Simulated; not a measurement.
PbFI (Janus 1T monolayer) was relaxed with 5 functionals, cell and atoms free, the symmetry of the start kept (meshes: PBE 12×12×1, r2SCAN 6×6×1, PBEsol 6×6×1, LDA 6×6×1, HSE06 6×6×1). Spin-unpolarised throughout. Whether this structure exists isn't addressed.

The LDA result:
```cif
data_structure
_symmetry_space_group_name_H-M 'P 1'
_symmetry_Int_Tables_number 1
_cell_length_a 4.0966
_cell_length_b 4.0966
_cell_length_c 29.6057
_cell_angle_alpha 90.000
_cell_angle_beta 90.000
_cell_angle_gamma 120.000
_cell_volume 430.27
loop_
_atom_site_label
_atom_site_type_symbol
_atom_site_fract_x
_atom_site_fract_y
_atom_site_fract_z
_atom_site_occupancy
Pb1 Pb 0.00000 0.00000 0.31920 1
F1 F 0.33333 0.66667 0.34310 1
I1 I 0.66667 0.33333 0.24968 1
```
Periodic in the plane only; c spans the vacuum.

The sheet's in-plane cell has a = 4.097 Å, b = 4.097 Å (γ = 120.0°), and its outermost atoms lie 2.77 Å apart along the normal. Pb has 3 F at 2.47 Å and 3 I at 3.14 Å; F has 3 Pb at 2.47 Å; I has 3 Pb at 3.14 Å.

(1) What lattice does HSE06 give?

(2) What lattice does r2SCAN give?

(3) Held at the r2SCAN cell, what mean stress do LDA and PBE find, and does its sign point to their own minimum?

## Answers

(1) a = 4.222 Å; the area differs by +6.2 % from LDA's. Pb is surrounded by 3 F at 2.54 Å and 3 I at 3.19 Å; F is surrounded by 3 Pb at 2.54 Å; I is surrounded by 3 Pb at 3.19 Å.

(2) a = 4.220 Å; the area differs by +6.1 % from LDA's. Pb has 3 F at 2.53 Å and 3 I at 3.20 Å; F has 3 Pb at 2.53 Å; I has 3 Pb at 3.20 Å.

(3) Yes. LDA -1.81 N/m, and its relaxed area is -5.8 % from r2SCAN's; PBE +0.60 N/m, and its relaxed area is +1.1 % from r2SCAN's. Compression counts positive, so a positive stress asks for a larger cell.

Wall-clock times with 3 atoms in the input: LDA single point, 7.5 s; PBE band structure, 10 s; PBEsol relaxation, 14 s; LDA relaxation, 19 s; r2SCAN relaxation, 32 s; PBE relaxation, 60 s; HSE06 relaxation, 8.8 min. They ran on 4 threads of Arm Neoverse V2. Launch command: `dft run input.yaml --threads 4 --pin off --max-ram 5529MiB --backend cpu --events-out ev --progress --plain --runs-dir out`. The times give a sense of scale, and aren't a controlled comparison. The hosts were shared with other jobs. The program was a development build.
